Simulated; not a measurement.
**Kick test of a cell of TlI**

It was reached by relaxing an invented guess, and it needn't be the stable form of this composition.

The calculation used DFT PBE, scalar-relativistic, plane waves, PAW. Plane waves to 420 eV, a k mesh through Γ of 6×6×6 on the computed 2-atom cell and Gaussian smearing (0.02 eV); no spin polarisation.

The cell below (2 atoms, space group P-6m2 (No. 187)) is relaxed within its symmetry.

```cif
data_structure
_symmetry_space_group_name_H-M 'P 1'
_symmetry_Int_Tables_number 1
_cell_length_a 4.8294
_cell_length_b 4.8294
_cell_length_c 4.4793
_cell_angle_alpha 90.000
_cell_angle_beta 90.000
_cell_angle_gamma 120.000
_cell_volume 90.47
loop_
_atom_site_label
_atom_site_type_symbol
_atom_site_fract_x
_atom_site_fract_y
_atom_site_fract_z
_atom_site_occupancy
Tl1 Tl 0.66667 0.33333 0.50000 1
I1 I 0.33333 0.66667 0.00000 1
```

For the test a repeat of it with 8 atoms (edges 4.83, 8.36, 8.96 Å) was strained at random (σ = 1.5 % a component), the atoms were moved at random (σ = 0.05 Å), and all was relaxed again on a coarse 4×2×2 mesh (in the run’s order of axes) with 0.10 eV smearing, with no symmetry imposed.

These runs have no spin–orbit coupling, which can matter for I and Tl.

Task: Is the structure stable against such a distortion?

Result: It returns, within 1 meV/atom of the unmoved cell on that mesh and with the same symmetry when read at 0.1 Å (P1 at 0.01 Å, so small strains and shifts remain). So it is stable against the distortions that fit this cell and that this random move excites. Modes that don't fit the cell aren't tested.

Wall time of the runs, where recorded: PBE single point (8 atoms), 14 s; PBE cell relaxation (2 runs, 2 to 8 atoms), 9 to 79 s each. They ran on one thread of Arm Neoverse V2. Launch command: `dft run input.yaml --threads 1 --pin off --max-ram 2048MiB --backend cpu --events-out ev --progress --plain --runs-dir out`. Each time covers all that its run computed. The hosts were shared, so the times are rough. The program was a development build.
